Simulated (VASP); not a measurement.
The system is Ti.

```xyz
1
Lattice="1.5412 0.8898 1.9902 -1.5412 0.8898 1.9902 0.0000 -1.7796 1.9902" Properties=species:S:1:pos:R:3 pbc="T T T"
Ti    0.0000    0.0000    0.0000
```

The cell was built by a generator and needn't be a form met in nature.

```yaml
Program: VASP 6.6.1
Task: relaxation of cell and atoms
Functional: r2SCAN
Potentials_or_basis: VASP PAW PBE potentials, release 64 (Ti_sv)
Cutoff: 600 eV
k_mesh: 9 × 9 × 9
Occupations: gaussian, width 0.1 eV
Spin: no spin polarisation
```

At the start: pressure 7.5 GPa; volume 16.38 Å³/atom.

Question: How do energy, volume and symmetry change on relaxing?

Answer: Over 7 steps the energy falls by 264.8 meV/atom and the volume is 17.45 Å³/atom (+6.5 %); space group Fm-3m (No. 225, to 0.05 Å).

The path:
```tsv
step	energy change (eV)	largest force (eV/Å)	pressure (GPa)	volume (Å³)
1	0.0000	0.0000	7.53	16.38
2	-0.1798	0.0000	-4.31	18.20
3	-0.1909	0.0000	-7.23	18.74
4	-0.2553	0.0000	-0.78	17.54
5	-0.2613	0.0000	-2.30	17.82
6	-0.2636	0.0000	1.41	17.24
7	-0.2648	0.0000	-0.02	17.45
```

Final structure:
```
CELL_PARAMETERS angstrom
1.45700 0.84120 2.37259
-1.45700 0.84120 2.37259
0.00000 -1.68240 2.37259
ATOMIC_POSITIONS crystal
Ti 0.00000 0.00000 0.00000
```

Caveat: the PAW data sets were made with another functional, which shifts forces and pressure a little.

The r2SCAN cell relaxation behind this took 3.6 min (wall time) on one MPI rank of Intel Xeon Platinum 8488C (Sapphire Rapids). The command was `mpirun -np 1 vasp_std > vasp.out`. The host was shared with other jobs, which can slow a run.
